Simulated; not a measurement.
A single layer of Y₂CO₂ after relaxation (a trial structure of the M2XT2 hcp type):

```xyz
5
Lattice="3.6358 0.0000 0.0000 -1.8179 3.1487 0.0000 0.0000 0.0000 34.0000" Properties=species:S:1:pos:R:3 pbc="T T F"
Y     0.0000    2.0991   18.4281
Y     1.8179    1.0496   15.5719
C     0.0000    0.0000   17.0000
O     0.0000    0.0000   19.1465
O     0.0000    0.0000   14.8535
```

Computed with an electronic-structure code, DFT PBE+D3(BJ), scalar-relativistic, plane waves, PAW. Settings: cutoff 420 eV, Γ-centred mesh 9×9×1 on the computed 5-atom cell, Gaussian smearing of 0.02 eV; no spin polarisation. No periodic images along c.

| Item | Value |
| --- | --- |
| Band gap on the sampled k points | 1.69 eV |
| Least direct gap | 1.69 eV (the gap is direct) |
| Ionisation potential from the Kohn-Sham band edge | 4.51 eV |
| Electron affinity from the Kohn-Sham band edge | 2.82 eV |
| Bader charges (e) | Y1 1.96, Y2 1.96, C3 -1.40, O4 -1.26, O5 -1.26 |

Path Γ–M–K–Γ, 16 steps a segment, one row in 2; levels in eV from the Fermi level, bands counted among those of the PAW valence electrons:

```tsv
k (1/Å)	point	band 17	band 18	band 19	band 20	band 21	band 22
0.000	Γ	-3.38	-0.84	-0.84	0.84	2.46	3.09
0.125		-3.35	-0.92	-0.89	0.92	2.56	3.06
0.249		-3.27	-1.11	-1.00	1.11	2.79	2.89
0.374		-3.15	-1.36	-1.15	1.35	2.50	3.08
0.499		-3.02	-1.62	-1.28	1.56	2.11	3.30
0.624		-2.89	-1.87	-1.38	1.71	1.77	3.52
0.748		-2.79	-2.08	-1.42	1.53	1.79	3.65
0.873		-2.72	-2.24	-1.43	1.41	1.82	3.56
0.998	M	-2.69	-2.31	-1.43	1.37	1.83	3.49
1.070		-2.69	-2.30	-1.45	1.40	1.83	3.40
1.142		-2.68	-2.27	-1.50	1.45	1.82	3.19
1.214		-2.67	-2.24	-1.59	1.53	1.81	2.93
1.286		-2.65	-2.20	-1.69	1.60	1.80	2.66
1.358		-2.62	-2.16	-1.81	1.66	1.79	2.41
1.430		-2.58	-2.12	-1.92	1.71	1.78	2.19
1.502		-2.55	-2.10	-2.01	1.77	1.78	2.01
1.574	K	-2.53	-2.06	-2.06	1.78	1.87	1.87
1.718		-2.59	-2.05	-1.98	1.68	1.81	2.20
1.862		-2.69	-1.96	-1.84	1.65	1.83	2.70
2.006		-2.81	-1.84	-1.68	1.72	1.85	3.21
2.150		-2.94	-1.66	-1.49	1.66	2.04	3.47
2.294		-3.09	-1.43	-1.28	1.46	2.38	3.23
2.438		-3.23	-1.17	-1.06	1.18	2.78	2.90
2.582		-3.34	-0.94	-0.90	0.94	2.60	3.04
2.726	Γ	-3.38	-0.84	-0.84	0.84	2.46	3.09
```

Cost: the PBE+D3(BJ) single point behind this (5 atoms in its input) took 58 s (wall time) on one thread (processor not recorded). The program was a development build.
